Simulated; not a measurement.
Notes on KRuO₂

```
Ru K O
1.0
     1.63687    2.80806   -0.01594
    -1.65468    2.81834   -0.00214
    -0.01919   -1.89447    5.93085
Ru K O
1 1 2
Cartesian
  0.0450 1.8411 3.0218
  1.4217 0.7828 5.8222
  0.2955 0.0940 3.9042
  -0.2551 3.9559 1.8742
```

The numbers come from plane-wave PAW DFT: PBE, spin-orbit coupling, 420 eV, 6×6×3 (shifted by 0, 0.5, 0.5 steps) k points, fermi-dirac occupations (width 0.1 eV). Nothing was relaxed.

Magnetic state (reached from a saved solution, and it need not be the lowest): Ru1 along (-0.44, 0.81, -0.39).

**Question.** Is there a gap?

**Answer.** It is a metal, with about 2.6 states/eV a cell as the mean within 0.25 eV of the Fermi level, mostly Ru d (71 %) and O p (24 %).

**Question.** Give the spin moments.

**Answer.** Ru1 0.62 μB of spin moment in Bader basins; net size 0.80 μB a cell.

**Question.** What is the formation energy?

**Answer.** -0.73 eV an atom against the elements' usual phases (free molecules for gases, crystals otherwise, with no correction for O₂ or N₂), so it is bound against them; other compounds may still compete. Relaxing would lower it.

**Question.** How is the charge shared?

**Answer.** Bader charges in e: K +0.79, Ru +1.29, O -1.04. In the mean Ru gives up most and O takes most.

**Question.** Which atom feels the largest force, and which way?

**Answer.** The largest is on O3: 2.55 eV/Å, components (-2.31, -1.07, 0.23). It makes 107° with the line to a nearest neighbour, Ru1 at 1.97 Å.

**Question.** Is the cell too large or too small?

**Answer.** The pressure is 4.2 GPa (compression positive), so with the atoms held at these fractions the cell would first expand; the forces are large, so a full relaxation may end otherwise. The principal stresses -3.1, 2.5, 13.1 GPa differ, so its shape would change too.

Origin: a cell with some sites substituted, so it need not be a known compound. Caveats: the k mesh is coarse if the cell is a metal; atoms or cell far from equilibrium; the SCF threshold is loose for a stress.

The run behind this (4 atoms in its input) took 98 s on 2 threads (processor not recorded). The program was a development build.
